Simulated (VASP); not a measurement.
# CsI (Fm-3m) in VASP: further runs

Runs on CsI. Level: PBE. Tasks: single point.

Program: VASP 6.6.1. These are calculated values, not measurements. Logs are shortened: lines on timing, memory, paths and dates and some standing lists are left out, and cuts for length are marked.

### Step 1. The structure

It takes space group Fm-3m (No. 225, cubic). Conventional cell: a = 7.854 Å, b = 7.854 Å, c = 7.854 Å, α = 90.00°, β = 90.00°, γ = 90.00°. Cs (site symmetry m-3m) has 6 I at 3.93 Å as nearest neighbours. I (site symmetry m-3m) is surrounded by 6 Cs at 3.93 Å.

The cell comes from a database or a generator and needn't be the stable form of this composition.

### Step 2. Single point, PBE (xy shear strain of -3 %)

Contents of INCAR:

```
ALGO = Fast
EDIFF = 1E-7
ENCUT = 520
GGA = PE
ISIF = 2
ISMEAR = -1
LASPH = True
LCHARG = False
LREAL = False
LWAVE = False
NBANDS = 15
NELM = 100
PREC = Accurate
SIGMA = 0.05
```

Contents of KPOINTS:

```
k-points
0
Gamma
  9 9 9
```

Contents of POSCAR:

```
CsI
1.0
   -0.0589065170      3.9271011332      3.9271011332
    3.9271011332     -0.0589065170      3.9271011332
    3.8681946162      3.8681946162      0.0000000000
Cs I
1 1
Direct
    0.0000000000      0.0000000000      0.0000000000
    0.5000000000      0.5000000000      0.5000000000
```

Potentials or basis: VASP PAW PBE potentials, release 64 (Cs_sv, I).

Run with:

```sh
$ cat potpaw_PBE.64/Cs_sv/POTCAR potpaw_PBE.64/I/POTCAR > POTCAR
$ mpirun -np 1 vasp_std > vasp.out
```

OUTCAR:

```text
EDIFF = 1E-7
   ENCUT = 520
   GGA = PE
   ISIF = 2
   ISMEAR = -1
   LASPH = True
   LREAL = False
   NELM = 100
   PREC = Accurate

 ion  position               nearest neighbor table
   1  0.000  0.000  0.000-
   2  0.500  0.500  0.500-

  LATTYP: Found a body centered orthorhombic cell.
 ALAT       =     5.4704532881
 B/A-ratio  =     1.0304568528
 C/A-ratio  =     1.4357498095

  Lattice vectors:

 A1 = (   0.0589065170,  -3.9271011332,  -3.9271011332)
 A2 = (  -0.0589065170,   3.9271011332,  -3.9271011332)
 A3 = (   3.9271011332,  -0.0589065170,   3.9271011332)

Analysis of symmetry for initial positions (statically):
=====================================================================
 Subroutine PRICEL returns:
 Original cell was already a primitive cell.

 Routine SETGRP: Setting up the symmetry group for a
 body centered orthorhombic supercell.

 Subroutine GETGRP returns: Found  8 space group operations
 (whereof  8 operations were pure point group operations)
 out of a pool of  8 trial point group operations.

The static configuration has the point symmetry D_2h.

Analysis of symmetry for dynamics (positions and initial velocities):
=====================================================================
 Subroutine PRICEL returns:
 Original cell was already a primitive cell.

 Routine SETGRP: Setting up the symmetry group for a
 body centered orthorhombic supercell.

 Subroutine GETGRP returns: Found  8 space group operations
 (whereof  8 operations were pure point group operations)
 out of a pool of  8 trial point group operations.

The dynamic configuration has the point symmetry D_2h.

 Subroutine INISYM returns: Found  8 space group operations
 (whereof  8 operations are pure point group operations),
 and found     1 'primitive' translations

----------------------------------------------------------------------------------------

                                     Primitive cell

  volume of cell :     121.1012

  direct lattice vectors                    reciprocal lattice vectors
    -0.058906517  3.927101133  3.927101133    -0.125438796  0.125438796  0.127320378
     3.927101133 -0.058906517  3.927101133     0.125438796 -0.125438796  0.127320378
     3.868194616  3.868194616  0.000000000     0.129259267  0.129259267 -0.127320378

  length of vectors
     5.554072074  5.554072074  5.470453288     0.218358104  0.218358104  0.222769825

  position of ions in fractional coordinates (direct lattice)
     0.000000000  0.000000000  0.000000000
     0.500000000  0.500000000  0.500000000

  ion indices of the primitive-cell ions
   primitive index   ion index
                 1           1
                 2           2

----------------------------------------------------------------------------------------

 KPOINTS: k-points

Automatic generation of k-mesh.
 Grid dimensions read from file:
 generate k-points for:    9    9    9

 Generating k-lattice:

  Cartesian coordinates                     Fractional coordinates (reciprocal lattice)
    -0.013937644  0.013937644  0.014146709     0.111111111  0.000000000  0.000000000
     0.013937644 -0.013937644  0.014146709     0.000000000  0.111111111  0.000000000
     0.014362141  0.014362141 -0.014146709    -0.000000000 -0.000000000  0.111111111

  Length of vectors
     0.024262012  0.024262012  0.024752203

  Shift w.r.t. Gamma in fractional coordinates (k-lattice)
     0.000000000  0.000000000  0.000000000

 Subroutine IBZKPT returns following result:
 ===========================================

 Found    125 irreducible k-points:

 Following reciprocal coordinates:
            Coordinates               Weight
  0.000000  0.000000  0.000000      1.000000
  0.111111  0.000000  0.000000      4.000000
  0.222222 -0.000000  0.000000      4.000000
  0.333333  0.000000  0.000000      4.000000
  0.444444 -0.000000  0.000000      4.000000
  0.111111  0.111111  0.000000      2.000000
[... 16 lines left out ...]
 -0.333333  0.333333  0.000000      2.000000
  0.444444  0.444444  0.000000      2.000000
 [... further k-points ...]
   k-points           NKPTS =    125   k-points in BZ     NKDIM =    125   number of bands    NBANDS=     15
   number of dos      NEDOS =    301   number of ions     NIONS =      2
   total plane-waves  NPLWV =  74088
   dimension x,y,z NGX =    42 NGY =   42 NGZ =   42
   dimension x,y,z NGXF=    84 NGYF=   84 NGZF=   84
   ions per type =               1   1
   NGX,Y,Z   is equivalent  to a cutoff of  12.57, 12.57, 12.76 a.u.
   NGXF,Y,Z  is equivalent  to a cutoff of  25.14, 25.14, 25.53 a.u.
 SYSTEM =  unknown system
   PREC   = accura    normal or accurate (medium, high low for compatibility)
   ISTART =      0    job   : 0-new  1-cont  2-samecut
   ICHARG =      2    charge: 1-file 2-atom 10-const
   ISPIN  =      1    spin polarized calculation?
   LNONCOLLINEAR =      F non collinear calculations
   LSORBIT =      F    spin-orbit coupling
   LASPH  =      T    aspherical Exc in radial PAW
   ENCUT  =  520.0 eV  38.22 Ry    6.18 a.u.  10.33 10.33 10.17*2*pi/ulx,y,z
   NELM   =    100;   NELMIN=  2; NELMDL= -5     # of ELM steps
   EDIFF  = 0.1E-06   stopping-criterion for ELM
   LREAL  =      F    real-space projection
   EDIFFG = 0.1E-05   stopping-criterion for IOM
   NSW    =      0    number of steps for IOM
   IBRION =     -1    ionic relax: 0-MD 1-quasi-New 2-CG
   NFREE  =      0    steps in history (QN), initial steepest desc. (CG)
   ISIF   =      2    stress and relaxation
   ISYM   =      2    0-nonsym 1-usesym 2-fastsym
   POTIM  = 0.5000    time-step for ionic-motion
   TEBEG  =    0.0;   TEEND  =   0.0 temperature during run
   PSTRESS=    0.0 pullay stress
   NELECT =      16.0000    total number of electrons
   NUPDOWN=      -1.0000    fix difference up-down
   EMIN   =  10.00;   EMAX   =-10.00  energy-range for DOS
   EFERMI =   0.00;   METHOD = LEGACY
   ISMEAR =    -1;   SIGMA  =   0.05  broadening in eV -4-tet -1-fermi 0-gaus
   EFERMI_NEDOS =   21; number of points for ismear=-14 and -15
   IALGO  =     68    algorithm
   IMIX   =      4    mixing-type and parameters
     AMIX     =   0.40;   BMIX     =  1.00
     AMIX_MAG =   1.60;   BMIX_MAG =  1.00
  volume/ion in A,a.u.               =      60.55       408.62
  Fermi-wavevector in a.u.,A,eV,Ry     =   0.833807  1.575666  9.459225  0.695233
  Thomas-Fermi vector in A             =   1.947092
   LORBIT       =      0    0 simple, 1 ext, 2 COOP (PROOUT), +10 PAW based schemes
   GGA     = PE    functional components
   LHFCALC =     F    Hartree Fock is set to
   AEXX    =    0.0000 exact exchange contribution
   IVDW    =     0    specifies the selected vdW correction
   LEPSILON=     F    determine dielectric tensor
   LRPA    =     F    only Hartree local field effects (RPA)
 non-spin polarized calculation
 RMM-DIIS sequential band-by-band and
  energy-cutoff  :      520.00
  volume of cell :      121.10
 maximum number of plane-waves:      3282
 NGX is ok and might be reduce to    42
   NGX = 21   NGY = 21   NGZ = 21

 number of electron      15.9999999 magnetization

 Free energy of the ion-electron system (eV)
  ---------------------------------------------------
  ext. energy  EPLUGINS =         0.00000000
  ---------------------------------------------------
  free energy    TOTEN  =        -5.50677579 eV

  energy without entropy =       -5.50677579  energy(sigma->0) =       -5.50677579

 E-fermi :   0.2980     XC(G=0):  -6.6623

 val. band max:       -0.8042116955   @ k =   0.0000   0.0000   0.0000
 cond. band min:       3.0353043780   @ k =   0.0000   0.0000   0.0000
 fundamental gap:      3.8395160735
 Fermi energy:         0.2979658623

 k-point     1 :       0.0000    0.0000    0.0000
  band No.  band energies     occupation
      1     -20.8208      2.00000
      2     -10.9978      2.00000
      3      -7.6152      2.00000
      4      -7.6152      2.00000
      5      -7.6148      2.00000
      6      -0.8408      2.00000
      7      -0.8242      2.00000
      8      -0.8042      2.00000
      9       3.0353      0.00000
     10       4.7585      0.00000
     11       4.8413      0.00000
     12       4.9270      0.00000
     13       5.3817      0.00000
     14       5.3849      0.00000
     15       7.9828      0.00000

 k-point     2 :       0.1111    0.0000    0.0000
  band No.  band energies     occupation
      1     -20.8200      2.00000
      2     -11.0023      2.00000
      3      -7.6154      2.00000
      4      -7.6153      2.00000
      5      -7.6098      2.00000
      6      -0.9447      2.00000
      7      -0.8685      2.00000
      8      -0.8422      2.00000
      9       3.2734      0.00000
     10       4.7676      0.00000
     11       4.9288      0.00000
     12       5.0375      0.00000
     13       5.5409      0.00000
     14       5.5457      0.00000
     15       8.2931      0.00000

 k-point     3 :       0.2222   -0.0000    0.0000
  band No.  band energies     occupation
      1     -20.8182      2.00000
      2     -11.0136      2.00000
      3      -7.6169      2.00000
      4      -7.6156      2.00000
      5      -7.5963      2.00000
      6      -1.1859      2.00000
      7      -0.9641      2.00000
      8      -0.9342      2.00000
      9       3.8730      0.00000
     10       4.8158      0.00000
     11       5.2416      0.00000
     12       5.3585      0.00000
     13       5.9894      0.00000
     14       5.9982      0.00000
     15       8.9799      0.00000
[... 343 lines left out ...]
 k-point    23 :      -0.3333    0.3333    0.0000
  band No.  band energies     occupation
      1     -20.8129      2.00000
      2     -11.0013      2.00000
      3      -7.7203      2.00000
      4      -7.6402      2.00000
      5      -7.6130      2.00000
      6      -1.3126      2.00000
      7      -1.0612      2.00000
      8      -1.0510      2.00000
      9       4.6142      0.00000
     10       5.5214      0.00000
     11       5.8478      0.00000
     12       6.3180      0.00000
     13       6.5415      0.00000
     14       7.2526      0.00000
     15       8.3011      0.00000

 k-point    24 :       0.4444    0.4444    0.0000
  band No.  band energies     occupation
      1     -20.8125      2.00000
      2     -10.9717      2.00000
      3      -7.7486      2.00000
      4      -7.6750      2.00000
      5      -7.6694      2.00000
      6      -1.1461      2.00000
      7      -0.9423      2.00000
      8      -0.8972      2.00000
      9       3.6995      0.00000
     10       4.9204      0.00000
     11       6.1023      0.00000
     12       6.5684      0.00000
     13       7.0703      0.00000
     14       7.3656      0.00000
     15       7.3692      0.00000

 [... further k-points ...]

------------------------ aborting loop because EDIFF is reached ----------------------------------------

  FORCE on cell =-STRESS in cart. coord.  units (eV):
  Direction    XX          YY          ZZ          XY          YZ          ZX
  --------------------------------------------------------------------------------------
  -------------------------------------------------------------------------------------
  Total        0.0151809      0.0151809      0.0139523      0.0537638      0.0000000      0.0000000
  in kB        0.2008442      0.2008442      0.1845896      0.7112984      0.0000000      0.0000000
  external PRESSURE =       0.1954260 kB  Pullay stress =       0.0000000 kB

 VOLUME and BASIS-vectors are now :
 -----------------------------------------------------------------------------
  energy-cutoff  :      520.00
  volume of cell :      121.10
      direct lattice vectors                 reciprocal lattice vectors
    -0.058906517  3.927101133  3.927101133    -0.125438796  0.125438796  0.127320378
     3.927101133 -0.058906517  3.927101133     0.125438796 -0.125438796  0.127320378
     3.868194616  3.868194616  0.000000000     0.129259267  0.129259267 -0.127320378

 POSITION                                       TOTAL-FORCE (eV/Angst)
 -----------------------------------------------------------------------------------
      0.00000      0.00000      0.00000        -0.000000      0.000000      0.000000
      3.86819      3.86819      3.92710         0.000000      0.000000      0.000000
 -----------------------------------------------------------------------------------
    total drift:                               -0.000000     -0.000000     -0.000000

  FREE ENERGIE OF THE ION-ELECTRON SYSTEM (eV)
  ---------------------------------------------------
  free  energy   TOTEN  =        -5.5067757857 eV

  energy  without entropy=       -5.5067757857  energy(sigma->0) =       -5.50677579
```

Wall time 4.1 min (1 thread of Intel Xeon Platinum 8259CL at 2.50GHz (Skylake/Cascade Lake), shared host); peak memory 0.42 GiB.

Results:

```yaml
Free_energy: -5.5068 eV
Pressure: 0.0 GPa
Band_gap_on_the_k_mesh: 3.84 eV, direct
```

Stress tensor (GPa, compression positive):
```
0.02 0.07 0.00
0.07 0.02 0.00
0.00 0.00 0.02
```

Caveat: spin-orbit coupling is left out, which moves the levels of the heavy elements; an odd mesh through Γ misses points on the zone boundary, where band edges often lie.

### Step 3. Single point, PBE

Contents of INCAR:

```
PREC = Accurate ; ENCUT = 520
EDIFF = 1E-6 ; ISMEAR = -1
SIGMA = 0.05 ; LREAL = F
LASPH = T ; NELM = 100
ALGO = Normal ; ISIF = 2
LWAVE = F ; LCHARG = F
GGA = PE ; NBANDS = 15
```

Contents of KPOINTS:

```
Automatic mesh
0
Gamma
  9 9 9
```

Contents of POSCAR:

```
CsI
1.0
    0.0000000000      3.9271011332      3.9271011332
    3.9271011332      0.0000000000      3.9271011332
    3.9271011332      3.9271011332      0.0000000000
Cs I
1 1
Direct
    0.0000000000      0.0000000000      0.0000000000
    0.5000000000      0.5000000000      0.5000000000
```

Potentials or basis: VASP PAW PBE potentials, release 64 (Cs_sv, I).

Run with:

```sh
$ cat potpaw_PBE.64/Cs_sv/POTCAR potpaw_PBE.64/I/POTCAR > POTCAR
$ mpirun -np 1 vasp_std > vasp.out
```

Wall time 36 s (1 thread of AMD EPYC 9R45 (Zen 5), shared host); peak memory 0.24 GiB.

The run converged. Its results:

```yaml
Free_energy: -5.5076 eV
Pressure: 0.0 GPa
Band_gap_on_the_k_mesh: 3.86 eV, direct
```

Levels at points of the mesh, in eV from the valence-band top:
```tsv
k point	band 5	band 6	band 7	band 8	band 9	band 10	band 11	band 12
(0.00, 0.00, 0.00)	-6.79	0.00	0.00	0.00	3.86	5.67	5.67	5.67
```

Caveat: spin-orbit coupling is left out, which moves the levels of the heavy elements; an odd mesh through Γ misses points on the zone boundary, where band edges often lie.
